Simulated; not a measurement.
## From formation energies to a reaction energy: Mg3Cd2S5

Theory: DFT PBE, scalar-relativistic, plane waves, PAW. All cells share a 420 eV cutoff and Γ-centred k meshes spaced at most about 0.3 Å⁻¹ (2π included). No spin polarisation.

Energies over the elements count from the elements' standard structures at the same level, with no fitted energy shifts.

All energies are static (0 K, no zero-point motion). The reference form of S is held partly by dispersion forces, which this level lacks.

A trial structure of Mg3Cd2S5 (reached from: Mg and Cd ordered on rock salt sites; relaxed: space group I4/mmm (No. 139), a = 3.785 Å, c = 26.778 Å) has a formation energy of -1.051 eV/atom. At its composition the lowest mixture among the elements and 16 reference phases computed alike (others may be missing) consists of these:

| phase | source | ΔE_f (eV/atom) |
| --- | --- | --- |
| CdS (P6_3mc) | COD | -0.660 |
| MgS (Fm-3m) | textbook type | -1.444 |

Task: Write the balanced decomposition and find its energy per atom, per formula unit and per mole of formula units.

Result: Balancing Mg, Cd and S gives Mg3Cd2S5 → 2 CdS + 3 MgS. The left side holds 10 atoms, and the products take 4/10 (CdS) and 6/10 (MgS) of them. The mixture therefore lies at 4/10 × (-0.660) + 6/10 × (-1.444) = -1.130 eV/atom. The reaction energy is -1.130 − (-1.051) = -0.079 eV/atom. Times 10 atoms that is -0.790 eV per Mg3Cd2S5, and times 96.485 it is -76 kJ per mole of Mg3Cd2S5. Decomposition is downhill, so the trial structure is unstable against this mixture.
